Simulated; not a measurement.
Computed with an electronic-structure code, DFT PBE, scalar-relativistic, plane waves, PAW. All cells share a 420 eV cutoff and Γ-centred k meshes spaced about 0.3 Å⁻¹ or finer (0.25 for metals, 2π included). Collinear spin where magnetic atoms keep a moment.

These are static total energies at zero pressure.

Two forms of Ni2GeO were relaxed alike.

A. (ferromagnetic moments up to 0.3 μB)

```
Ni Ge O
1.0
     3.72712    0.00000    0.00000
     0.00000    3.72712    0.00000
     0.00000    0.00000    6.23545
Ni Ge O
4 2 2
Direct
  0.00000 0.50000 0.82103
  0.50000 0.00000 0.17897
  0.50000 0.50000 0.50000
  0.00000 0.00000 0.50000
  0.00000 0.50000 0.26354
  0.50000 0.00000 0.73646
  0.50000 0.50000 0.00000
  0.00000 0.00000 0.00000
```

B. (ferromagnetic moments up to 0.3 μB)

```
Ni Ge O
1.0
    -1.36414    2.15661    3.93708
     1.36414   -2.15661    3.93708
     1.36414    2.15661   -3.93708
Ni Ge O
2 1 1
Direct
  0.20756 0.70756 0.50000
  0.79244 0.29244 0.50000
  0.50000 0.00000 0.50000
  0.00000 0.00000 0.00000
```

Question: Which would you expect to be lower, and how large is the difference?

Answer: A is lower, by 29 meV/atom. A has space group P4/nmm (No. 129), 10.8 Å³/atom and no gap on its mesh; B has space group Immm (No. 71), 11.6 Å³/atom and no gap. Counting Ge or Ni atoms around O (for each partner element, those within 1.25 times its shortest distance or 1.15 times the sum of covalent radii, where it is the nearest in units of that sum or under 1.3), A has O 4 and B has O 6. The denser one is the lower, and pressure would at first widen the difference. In A, Ni on a site of symmetry 4mm is surrounded by 4 O at 2.17 Å, 5 Ge at 2.69–2.76 Å and 4 Ni at 2.73 Å; Ge is surrounded by 4 Ni at 2.38 Å, 4 O at 2.48 Å and 5 Ni at 2.69–2.76 Å; O is surrounded by 4 Ni at 2.17 Å, 4 Ge at 2.48 Å, 4 O at 2.64 Å and 2 Ni at 3.12 Å; 1 more site not described. In B, around Ni lie 2 O at 2.13 Å and 1 Ge at 2.30 Å; around Ge lie 2 O at 2.16 Å and 2 Ni at 2.30 Å; O has 4 Ni at 2.13 Å and 2 Ge at 2.16 Å. Both come from trial cells of a structure search, whose lowest cell (P1, 11.9 Å³/atom) lies 150 meV/atom below the lower of the two.

For metals, differences of a few meV/atom aren't resolved. No Hubbard U is applied to the 3d shell of Ni. Another magnetic order may lie lower. Cells relaxed within their symmetry can be saddle points. Some candidate types were left out of the draw beforehand, so a known form may be missing.

Timing: 3 of the runs behind this (PBE cell relaxation; inputs of 4 to 8 atoms) needed 4.2 to 5.9 min of wall time each, on one thread of Intel Xeon 6975P-C (Granite Rapids). Launch command: `dft run input.yaml --threads 1 --pin off --max-ram 2560MiB --backend cpu --events-out ev --progress --plain --runs-dir out`. The hosts were shared, so the times are rough. The program was a development build.
